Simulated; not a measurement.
Computed with DFT PBE, scalar-relativistic, plane waves, PAW. All cells share a 420 eV cutoff and Γ-centred k meshes spaced at most about 0.3 Å⁻¹ (2π included). No spin polarisation.

All energies are static (0 K, no zero-point motion).

Two forms of Al₂GaP₃ were relaxed alike.

A.

```cif
data_structure
_symmetry_space_group_name_H-M 'Cc'
_symmetry_Int_Tables_number 9
_cell_length_a 6.7461
_cell_length_b 11.6830
_cell_length_c 6.7463
_cell_angle_alpha 90.000
_cell_angle_beta 109.468
_cell_angle_gamma 90.000
_cell_volume 501.30
loop_
_atom_site_label
_atom_site_type_symbol
_atom_site_symmetry_multiplicity
_atom_site_Wyckoff_symbol
_atom_site_fract_x
_atom_site_fract_y
_atom_site_fract_z
_atom_site_occupancy
Al1 Al 4 a 0.50027 0.08332 0.00000 1
Al2 Al 4 a 0.49977 0.75006 0.99998 1
Ga1 Ga 4 a 0.50002 0.41676 0.00014 1
P1 P 4 a 0.62426 0.91665 0.87465 1
P2 P 4 a 0.12556 0.08367 0.87563 1
P3 P 4 a 0.62513 0.24973 0.87460 1
```

B.

```cif
data_structure
_symmetry_space_group_name_H-M 'P6_3mc'
_symmetry_Int_Tables_number 186
_cell_length_a 3.8859
_cell_length_b 3.8859
_cell_length_c 19.1646
_cell_angle_alpha 90.000
_cell_angle_beta 90.000
_cell_angle_gamma 120.000
_cell_volume 250.62
loop_
_atom_site_label
_atom_site_type_symbol
_atom_site_symmetry_multiplicity
_atom_site_Wyckoff_symbol
_atom_site_fract_x
_atom_site_fract_y
_atom_site_fract_z
_atom_site_occupancy
Al1 Al 2 b 0.33333 0.66667 0.00002 1
Al2 Al 2 b 0.33333 0.66667 0.66649 1
Ga1 Ga 2 b 0.33333 0.66667 0.33366 1
P1 P 2 b 0.33333 0.66667 0.12487 1
P2 P 2 b 0.33333 0.66667 0.45862 1
P3 P 2 b 0.33333 0.66667 0.79133 1
```

Question: Which is lower in energy, and by how much?

Answer: A is lower, by 5 meV/atom. A has Al and Ga ordered on zinc blende sites, space group Cc (No. 9), 20.9 Å³/atom and a gap of 1.66 eV on its mesh; B has Al and Ga ordered on wurtzite sites, space group P6_3mc (No. 186), 20.9 Å³/atom and a gap of 1.52 eV. Counting P atoms around Al and Ga (those within 1.25 times the shortest such distance or 1.15 times the sum of covalent radii), A and B both have Al 4, Ga 4. Both come from invented guesses.

Kohn–Sham gaps at this level usually fall short of measured ones. Cells relaxed within their symmetry can be saddle points.
